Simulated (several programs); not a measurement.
## Many methods on one cell: PbI2 (CdI2 type)

Measured values to be reproduced:
- band gap: 2.32 eV (direct band gap; a printed reference work on physical and electronic properties of compound semiconductors)

PbI2, CdI2 type, relaxed with r2SCAN+rVV10 in the unnamed code, was computed with several methods. The symmetry is P-3m1 (No. 164, trigonal); a = 4.564 Å, c = 7.048 Å in the conventional setting, 42.38 Å³ an atom. Around Pb lie 6 I at 3.24 Å; around I lie 3 Pb at 3.24 Å. No spin polarisation and no zero-point or thermal motion.

```yaml
crystal:
  lattice:
    - [4.56408, 0.00000, 0.00000]
    - [-2.28204, 3.95261, 0.00000]
    - [0.00000, 0.00000, 7.04751]
  atoms:
    - { symbol: Pb, position: [0.00000, 0.00000, 0.00000] }
    - { symbol: I, position: [0.33333, 0.66667, 0.26671] }
    - { symbol: I, position: [0.66667, 0.33333, 0.73329] }
```

Gaps and times are for a single point on this cell; volume and bulk modulus come from each method's own relaxation or energy curve at fixed shape, which is too stiff where a cell has free coordinates or axes. Times are rough, from shared hosts (Arm Neoverse V1; NVIDIA H100 80GB HBM3). A double dagger marks a value from a curve with shape and coordinates held. A star marks a curve whose lowest point is an end point. PM6 (MOPAC), PM7 (MOPAC), GFN1-xTB (tblite), GFN2-xTB (tblite) treat a cluster of cells at its zone centre, which samples few k points: where these miss a band edge, the gap comes out too large for that reason alone. Gaps from k meshes are read at a limited set of points (mesh, symmetry points, PBE's band edges), so each method's own least gap may be somewhat smaller. xTB and the PM methods were fitted mostly to molecules, and can miss a solid's gap by electronvolts. Minimal bases can be far off for gaps. Times of the plane-wave ladder aren't listed, since it ran on unlike processors and cards. Curves at held shape can't give the bulk modulus of a layered or molecular crystal, so none is listed. GLLB-SC's gap includes the derivative discontinuity. G0W0 is at finite bands, cutoff and mesh. d marks a direct gap, i an indirect one (no mark: not told apart), a dash a value that wasn't computed or didn't pass its checks.

```tsv
method	kind	gap (eV)	own volume (Å³/atom)	bulk modulus (GPa)	atoms computed	processor time
light PBE (260 eV and a coarse mesh)	light plane-wave	2.24 d	–	–	3	1.5 s
GFN1-xTB (tblite)	tight binding	3.01	39.36‡	–	cluster	–
GFN2-xTB (tblite)	tight binding	4.69	38.33*‡	–	cluster	–
PBE/SZV (CP2K)	small basis	2.38 d	47.00*‡	–	3	–
PM6 (MOPAC)	semi-empirical	4.90	–	–	cluster	–
PBE	semilocal	2.23 d	–	–	3	–
PM7 (MOPAC)	semi-empirical	6.63	–	–	cluster	–
PBE/single zeta (GPAW)	small basis	2.08 d	–	–	3	–
PBE/DZVP (CP2K)	small basis	2.21 d	44.45‡	–	3	–
r2SCAN	semilocal	2.63 d	–	–	3	–
G0W0@r2SCAN (180 eV screening cutoff)	many-body	3.46	–	–	3	–
GLLB-SC (GPAW)	model potential	3.72	–	–	3	–
G0W0@PBE (260 eV screening cutoff)	many-body	3.26	–	–	3	–
```

Against r2SCAN (2.63 eV) and with closed or daggered gaps left aside, the nearest gap at the points sampled is that of PBE/SZV (CP2K) (-0.25 eV) and the farthest that of PM7 (MOPAC) (+4.00 eV). r2SCAN is only a yardstick of convenience: semilocal gaps usually lie below measured ones, which GLLB-SC and hybrids aim to mend.

Comparison with experiment:
- Band gap, measured 2.32 eV: light PBE (260 eV and a coarse mesh) -0.08 eV, GFN1-xTB (tblite) +0.69 eV, GFN2-xTB (tblite) +2.37 eV, PBE/SZV (CP2K) +0.06 eV, PM6 (MOPAC) +2.58 eV, PBE -0.09 eV, PM7 (MOPAC) +4.31 eV, PBE/single zeta (GPAW) -0.24 eV, PBE/DZVP (CP2K) -0.11 eV, r2SCAN +0.31 eV, G0W0@r2SCAN (180 eV screening cutoff) +1.14 eV, GLLB-SC (GPAW) +1.40 eV, G0W0@PBE (260 eV screening cutoff) +0.94 eV.
The calculations are for a static lattice; samples hold vibrations, temperature and, in optical gaps, excitons. A measured value is shown where most reports agree with it, and only for the quantities listed.

No spin-orbit coupling is included; it can move band edges with weight on the heavy atoms by tenths of an eV.
